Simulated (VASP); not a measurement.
# AgCl: excited state by fixed occupations

AgCl, molecule in box, 2 atoms in the cell. PBE, excited states by fixed occupations; PAW potentials Cl, Ag (PBE set).

Electron moved: highest filled to lowest empty level; Vacuum (Å): 12.

## Input

INCAR.step1:
```
ALGO = Normal
EDIFF = 1E-6
ENCUT = 650
GGA = PE
ISMEAR = 0
ISPIN = 2
ISYM = 0
LASPH = T
LCHARG = F
LMAXMIX = 4
LORBIT = 11
LREAL = F
LWAVE = T
MAGMOM = 2*0
NBANDS = 17
NELM = 200
NUPDOWN = 0
PREC = Accurate
SIGMA = 0.01
```

INCAR.step2:
```
ALGO = Damped
EDIFF = 1E-6
ENCUT = 650
FERDO = 8*1 1*0 1*1 10*0
FERWE = 9*1 11*0
GGA = PE
ISMEAR = -2
ISPIN = 2
ISTART = 1
ISYM = 0
LASPH = T
LCHARG = F
LDIAG = F
LMAXMIX = 4
LORBIT = 11
LREAL = F
LWAVE = F
MAGMOM = 2*0
NBANDS = 20
NELM = 300
PREC = Accurate
SIGMA = 0.01
TIME = 0.4
```

INCAR.step3, as INCAR.step2 but for:
```
- FERDO = 8*1 1*0 1*1 10*0
- FERWE = 9*1 11*0
+ FERDO = 8*1 12*0
+ FERWE = 10*1 10*0
```

KPOINTS:
```
k-points
0
Gamma
  1 1 1
```

POSCAR:
```
AgCl
1.0
   13.9460000000      0.0000000000      0.0000000000
    0.0000000000     12.9950000000      0.0000000000
    0.0000000000      0.0000000000     13.5780000000
Cl Ag
1 1
Direct
    0.5697598500      0.4732625900      0.5360141400
    0.4302401500      0.5267374100      0.4639858600
```

Commands (each step's output is kept before the next begins):
```
cat potpaw_PBE.64/Cl/POTCAR potpaw_PBE.64/Ag/POTCAR > POTCAR
cp INCAR.step1 INCAR
mpirun -np 4 vasp_gam > vasp.out
cp WAVECAR WAVECAR.0
cp INCAR.step2 INCAR
mpirun -np 4 vasp_gam > vasp.out
cp WAVECAR.0 WAVECAR
cp INCAR.step3 INCAR
mpirun -np 4 vasp_gam > vasp.out
```

## Result

- Vertical excitation (eV): 3.01
- Triplet (eV): 2.91
- Singlet after spin purification (eV): 3.12

Limits: The excited determinant mixes singlet and triplet.

VASP 6.6.1 took 679 s on 4 cores (Intel Xeon 6975P-C (Granite Rapids)), a shared host.
